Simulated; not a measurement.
The calculation used DFT PBE, scalar-relativistic, plane waves, PAW. Settings: cutoff 420 eV, Γ-centred meshes spaced at most about 0.3 Å⁻¹, and about 0.25 Å⁻¹ or finer for metals (2π included), Gaussian smearing. No spin polarisation in the final relaxations.

All energies are static (0 K, no zero-point motion).

Two relaxed structures of SiSe2:

A.

Space group P6_422 (No. 181). a = 7.037 Å, b = 7.037 Å, c = 8.959 Å, α = 90.00°, β = 90.00°, γ = 120.00°
```json
{"atom": "Si", "site": "3c", "symmetry": "222", "x": "0.0000", "y": "0.5000", "z": "0.3333"}
{"atom": "Se", "site": "6j", "symmetry": "..2", "x": "0.6989", "y": "0.3978", "z": "0.5000"}
```

B.

Space group P4_2/m (No. 84). a = 5.311 Å, b = 5.311 Å, c = 11.479 Å, α = 90.00°, β = 90.00°, γ = 90.00°
```
atom  site  symmetry       x       y       z
  Si    2d     2/m..  0.5000  0.0000  0.0000
  Si    2e      -4..  0.0000  0.0000  0.2500
  Se    8k         1  0.2698  0.7535  0.1413
```

Question: Which form is favoured at zero pressure, and by what margin per atom?

Answer: B is lower, by 250 meV/atom. A has space group P6_422 (No. 181), 42.7 Å³/atom and a gap of 0.11 eV on its mesh; B has space group P4_2/m (No. 84), 27.0 Å³/atom and no gap. The denser one is the lower, and pressure would at first widen the difference. In A, Si is surrounded by 4 Se at 2.39 Å; Se is surrounded by 2 Si at 2.39 Å. In B, Si on a site of symmetry 2/m has 4 Se at 2.42 Å; Si on a site of symmetry -4 is surrounded by 4 Se at 2.31 Å; around Se lie 2 Si at 2.31–2.42 Å. Both come from invented guesses. The part of the Crystallography Open Database at hand lists SiSe2 in space group No. 72, which no cell shown has.

Kohn–Sham gaps at this level usually fall short of measured ones. The zero gap of P4_2/m may come from the functional, which often closes small gaps. Cells relaxed within their symmetry can be saddle points.

Cost: of two of the runs behind this (PBE cell relaxation; inputs of 9 to 12 atoms), the shorter needed 2.9 min of wall time and the longer 7.2 min, on one thread of Arm Neoverse N1 or Arm Neoverse V1. Launch command: `dft run input.yaml --threads 1 --pin off --max-ram 2560MiB --backend cpu --events-out ev --progress --plain --runs-dir out`. The hosts were shared, and the program was a development build.
